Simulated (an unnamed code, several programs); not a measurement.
BaS, CsCl type, relaxed with r2SCAN in the unnamed code (plane waves, PAW): the symmetry is Pm-3m (No. 221, cubic); a = 3.834 Å in the conventional setting, 28.17 Å³ an atom. Ba is surrounded by 8 S at 3.32 Å; S is surrounded by 8 Ba at 3.32 Å. The cell was then scaled with its shape and fractional coordinates held. No spin polarisation. The prototype was imposed, so other structures may be more stable.

| V (Å³/atom) | E (meV/atom) |
| --- | --- |
| 26.483 | 17.95 |
| 27.329 | 4.36 |
| 28.174 | 0.00 |
| 29.864 | 13.72 |

(1) Pass a cubic E = c₀ + c₁u + c₂u² + c₃u³, with u = V − 27.962 Å³, through these points.

(2) Where is the minimum, and what bulk modulus follows?

(3) Predict the energy and the pressure at the withheld volume, 29.019 Å³.

Answers

(1) c₀ = 0.30, c₁ = -2.620, c₂ = 5.768, c₃ = -0.3580 (meV and Å³).

(2) dE/du = 0 at u = +0.232, so V₀ = 28.19 Å³. B = V₀ d²E/dV² = 28.19 × (2c₂ + 6c₃u) = 28.19 × 11.038 = 311 meV/Å³, and 1 meV/Å³ is 0.16022 GPa: 50 GPa. A third-order Birch-Murnaghan fit to all five points gives 28.20 Å³ and 49 GPa.

(3) With u = +1.057: E ≈ 3.55 meV and P = −dE/dV ≈ -1.34 GPa. The run gives 3.50 meV and, from its stress, -1.33 GPa.

Timing: 5 of the runs behind this (r2SCAN single point; inputs of 2 atoms) needed 1.7 to 1.8 s of wall time each (median 1.7 s), on 2 threads of Arm Neoverse V1. Launch command: `dft run input.yaml --threads 2 --pin off --max-ram 2764MiB --backend cpu --events-out ev --progress --plain --runs-dir out`. The hosts were shared, so the times are rough. The unnamed code was a development build.
